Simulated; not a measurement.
# ReSe₂: computed DOS

```cif
data_structure
_symmetry_space_group_name_H-M 'P 1'
_symmetry_Int_Tables_number 1
_cell_length_a 4.3033
_cell_length_b 4.3033
_cell_length_c 4.3033
_cell_angle_alpha 60.000
_cell_angle_beta 60.000
_cell_angle_gamma 60.000
_cell_volume 56.35
loop_
_atom_site_label
_atom_site_type_symbol
_atom_site_fract_x
_atom_site_fract_y
_atom_site_fract_z
_atom_site_occupancy
Re1 Re 0.00000 0.00000 0.00000 1
Se1 Se 0.25000 0.25000 0.25000 1
Se2 Se 0.75000 0.75000 0.75000 1
```

The runs use the primitive cell with vectors (0.000, 3.043, 3.043), (3.043, 0.000, 3.043), (3.043, 3.043, 0.000) Å, to which the k mesh refers.

The structure comes from a relaxation in the same program, started in the fluorite type, and has space group Fm-3m. Whether it is a known phase or the ground state wasn't checked.

Spin polarisation is left out, and whether a magnetic state lies lower isn't shown here.

No spin–orbit coupling, which matters for the heavy atoms here.

Theory: DFT, PBE, all-electron LAPW, scalar-relativistic.

The runs use a Γ-centred 10×10×10 k mesh, Fermi–Dirac smearing of 0.03 eV, basis error target 0.5 meV/atom, no spin polarisation.

**Question.** Which of the resolved shells contributes most within 0.3 eV of the Fermi level?

**Answer.** Re 5d, with 68 % of all states there; Se 4p follows with 26 %.

**Question.** Where is the centre of the filled Re 5d states between -14 eV and the top of the filled states?

**Answer.** -2.40 eV from the Fermi level.

**Question.** Tabulate the density of states.

**Answer.** States per eV and cell, averaged over 0.6 eV, from -7.6 to 6.0 eV, with energies (bin centres) from the Fermi level; empty bins are left out. The partial columns, the largest 4 alone, are projections on Löwdin-orthogonalised atomic shells (those that the program's projection atoms carry: the occupied ones and, for some elements, an empty d or f shell; other empty shells have no column), summed over atoms of an element. Weights on diffuse s and p shells depend on that basis and aren't pure angular character.
```json
{"E (eV)": "-7.4", "total": "0.41", "Se 4p": "0.29", "Re 5d": "0.03", "Re 6s": "0.07", "Se 4s": "0.01"}
{"E (eV)": "-6.8", "total": "0.74", "Se 4p": "0.54", "Re 5d": "0.05", "Re 6s": "0.12", "Se 4s": "0.02"}
{"E (eV)": "-6.2", "total": "1.27", "Se 4p": "0.96", "Re 5d": "0.18", "Re 6s": "0.08", "Se 4s": "0.03"}
{"E (eV)": "-5.6", "total": "3.67", "Se 4p": "2.63", "Re 5d": "0.85", "Re 6s": "0.10", "Se 4s": "0.05"}
{"E (eV)": "-5.0", "total": "2.18", "Se 4p": "1.53", "Re 5d": "0.52", "Re 6s": "0.06", "Se 4s": "0.05"}
{"E (eV)": "-4.4", "total": "1.63", "Se 4p": "1.10", "Re 5d": "0.38", "Re 6s": "0.06", "Se 4s": "0.07"}
{"E (eV)": "-3.8", "total": "0.67", "Se 4p": "0.45", "Re 5d": "0.18", "Re 6s": "0.01", "Se 4s": "0.02"}
{"E (eV)": "-3.2", "total": "1.96", "Se 4p": "1.31", "Re 5d": "0.53", "Re 6s": "0.03", "Se 4s": "0.06"}
{"E (eV)": "-2.6", "total": "2.39", "Se 4p": "1.37", "Re 5d": "0.89", "Re 6s": "0.04", "Se 4s": "0.06"}
{"E (eV)": "-2.0", "total": "2.24", "Se 4p": "1.29", "Re 5d": "0.83", "Re 6s": "0.03", "Se 4s": "0.05"}
{"E (eV)": "-1.4", "total": "1.46", "Se 4p": "0.74", "Re 5d": "0.59", "Re 6s": "0.03", "Se 4s": "0.06"}
{"E (eV)": "-0.8", "total": "3.12", "Se 4p": "0.54", "Re 5d": "2.34", "Re 6s": "0.09", "Se 4s": "0.05"}
{"E (eV)": "-0.2", "total": "3.65", "Se 4p": "0.77", "Re 5d": "2.67", "Re 6s": "0.04", "Se 4s": "0.04"}
{"E (eV)": "0.4", "total": "1.13", "Se 4p": "0.47", "Re 5d": "0.58", "Re 6s": "0.01", "Se 4s": "0.03"}
{"E (eV)": "1.0", "total": "0.21", "Se 4p": "0.10", "Re 5d": "0.09", "Re 6s": "0.00", "Se 4s": "0.02"}
{"E (eV)": "1.6", "total": "2.04", "Se 4p": "0.51", "Re 5d": "1.22", "Re 6s": "0.00", "Se 4s": "0.20"}
{"E (eV)": "2.2", "total": "1.12", "Se 4p": "0.43", "Re 5d": "0.53", "Re 6s": "0.00", "Se 4s": "0.06"}
{"E (eV)": "2.8", "total": "1.94", "Se 4p": "0.93", "Re 5d": "0.82", "Re 6s": "0.00", "Se 4s": "0.05"}
{"E (eV)": "3.4", "total": "3.47", "Se 4p": "1.67", "Re 5d": "1.59", "Re 6s": "0.01", "Se 4s": "0.03"}
{"E (eV)": "4.0", "total": "1.39", "Se 4p": "0.69", "Re 5d": "0.61", "Re 6s": "0.00", "Se 4s": "0.00"}
{"E (eV)": "4.6", "total": "0.51", "Se 4p": "0.08", "Re 5d": "0.06", "Re 6s": "0.07", "Se 4s": "0.01"}
{"E (eV)": "5.2", "total": "2.04", "Se 4p": "0.38", "Re 5d": "0.18", "Re 6s": "0.73", "Se 4s": "0.05"}
{"E (eV)": "5.8", "total": "0.87", "Se 4p": "0.15", "Re 5d": "0.04", "Re 6s": "0.32", "Se 4s": "0.04"}
```

Run time: the run behind this (3 atoms in its input) took 38 s (wall time) on one thread of Intel Xeon Platinum 8559C (Emerald Rapids), with a peak memory of 0.63 GiB. Launch command: `dft run input.yaml --threads 1 --pin off --max-ram 3072MiB --backend cpu --events-out ev --progress --plain --runs-dir out`. The host was shared with other jobs. The program was a development build.
